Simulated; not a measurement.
**What DFT gives for SnAs**

```
Sn As
1.0
    -0.08897    2.94627    3.08827
     2.95859    0.03927    2.96004
     3.02819    2.88764   -0.03034
Sn As
1 1
Direct
  0.98604 0.98001 0.99306
  0.24486 0.22393 0.24024
```

Method: r2SCAN, no spin polarisation; PAW, plane waves to 500 eV, 5×5×5 (shifted by 0, 0, 0.5 steps) mesh, fermi-dirac occupations (width 0.1 eV), atoms fixed.

(1) What does the stress say?

(2) Describe some of the short contacts.

(3) What is the formation energy?

(4) What happens at the Fermi level?

(5) Which atom feels the largest force, and which way?

Origin: a known structure type with other elements, at an estimated volume, so it need not be a known compound. Caveats: many states at the Fermi level without spin polarisation, so a magnetic state may lie lower; the k mesh is coarse if the cell is a metal.

## Answers

(1) The pressure is 11.1 GPa (compression positive), so with the atoms held at these fractions the cell would first expand; the forces are large, so a full relaxation may end otherwise. The principal stresses 8.0, 12.3, 12.9 GPa differ, so its shape would change too.

(2) Sn–As at 2.54 Å: least valence density 0.49 e/Å³ and ELF 0.53 there. Both are smooth PAW fields, read partly inside the augmentation spheres.

(3) 0.31 eV an atom against the elements' usual phases (free molecules for gases, crystals otherwise, with no correction for O₂ or N₂), so at this geometry it isn't bound against them. Relaxing would lower it.

(4) It is a metal, with about 1.6 states/eV a cell as the mean within 0.25 eV of the Fermi level, mostly Sn p (34 %), As p (30 %) and Sn s (20 %).

(5) The largest is on Sn1 (and as large on other atoms): 0.85 eV/Å, components (0.36, -0.77, -0.06). It makes 136° with the line to a nearest neighbour, As2 at 2.54 Å, pointing away from it.

Timing: the run behind this (2 atoms in its input) took 41 s of wall time on one thread (processor not recorded). The program was a development build.
